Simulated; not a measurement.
**What a trial cell of SnGe2 relaxes into**

Level of theory: DFT PBE, scalar-relativistic, plane waves, PAW. Cutoff 420 eV, Gaussian smearing, Γ-centred meshes. Cell and atoms relax first on a coarse mesh, the cell is then made exact in the group found at 0.06 to 0.08 Å, and last on a converged mesh; the steps can't lower the symmetry of their start. No spin polarisation.

The guess for SnGe2 was proposed by analogy with related compounds (P-3m1, No. 164). Its size is a guess.

```yaml
crystal:
  lattice:
    - [4.13000, 0.00000, 0.00000]
    - [-2.06500, 3.57668, 0.00000]
    - [0.00000, 0.00000, 10.13000]
  atoms:
    - { symbol: Sn, position: [0.33333, 0.66667, 0.54170] }
    - { symbol: Sn, position: [0.66667, 0.33333, 0.45830] }
    - { symbol: Ge, position: [0.00000, 0.00000, 0.87500] }
    - { symbol: Ge, position: [0.33333, 0.66667, 0.79170] }
    - { symbol: Ge, position: [0.00000, 0.00000, 0.12500] }
    - { symbol: Ge, position: [0.66667, 0.33333, 0.20830] }
```

The zero of energy is the elements' standard structures at the same level; no fitted shifts are applied. The references include grey tin.

**Question.** Describe the relaxed structure.

**Answer.** The symmetry stays P-3m1 (No. 164). The volume per atom grows by 12.9 %, from 24.9 to 28.1 Å³. The shortest distance goes from 2.53 Å (Ge–Ge and Sn–Sn) to 2.51 Å (Ge–Ge). Conventional cell: a = 4.278 Å, c = 10.655 Å. Sn has 1 Ge at 2.68 Å and 3 Sn at 2.78 Å; Ge on its first site is surrounded by 4 Ge at 2.51–2.58 Å; Ge on its second site has 3 Ge at 2.58 Å and 1 Sn at 2.68 Å.

```cif
data_structure
_symmetry_space_group_name_H-M 'P 1'
_symmetry_Int_Tables_number 1
_cell_length_a 4.2783
_cell_length_b 4.2783
_cell_length_c 10.6547
_cell_angle_alpha 90.000
_cell_angle_beta 90.000
_cell_angle_gamma 120.000
_cell_volume 168.89
loop_
_atom_site_label
_atom_site_type_symbol
_atom_site_fract_x
_atom_site_fract_y
_atom_site_fract_z
_atom_site_occupancy
Sn1 Sn 0.33333 0.66667 0.55953 1
Sn2 Sn 0.66667 0.33333 0.44047 1
Ge1 Ge 0.00000 0.00000 0.88220 1
Ge2 Ge 0.33333 0.66667 0.81151 1
Ge3 Ge 0.00000 0.00000 0.11780 1
Ge4 Ge 0.66667 0.33333 0.18849 1
```

**Question.** How does it come out in energy, and is it a metal?

**Answer.** The formation energy is +0.09 eV/atom and the gap on the 12×12×4 mesh of the 6-atom cell is 0 eV (a metal).

The separate elements lie lower, so it is unstable against them.

The last run used Gaussian smearing of 0.10 eV. The zero gap may come from the functional, which often closes small gaps. Symmetry constrained the relaxation, so the result can be a saddle point. Another cell of the same search, in P-3m1, lies 51 meV/atom lower, so this cell isn't the stable form at this level.

Time and hardware: 3 of the runs behind this (PBE cell relaxation; inputs of 6 atoms) took 62 s to 7.5 min of wall time each, on one thread of Intel Xeon at 2.5 GHz (Skylake/Cascade Lake). Launch command: `dft run input.yaml --threads 1 --pin off --max-ram 2560MiB --backend cpu --events-out ev --progress --plain --runs-dir out`. The hosts were shared, and the program was a development build.
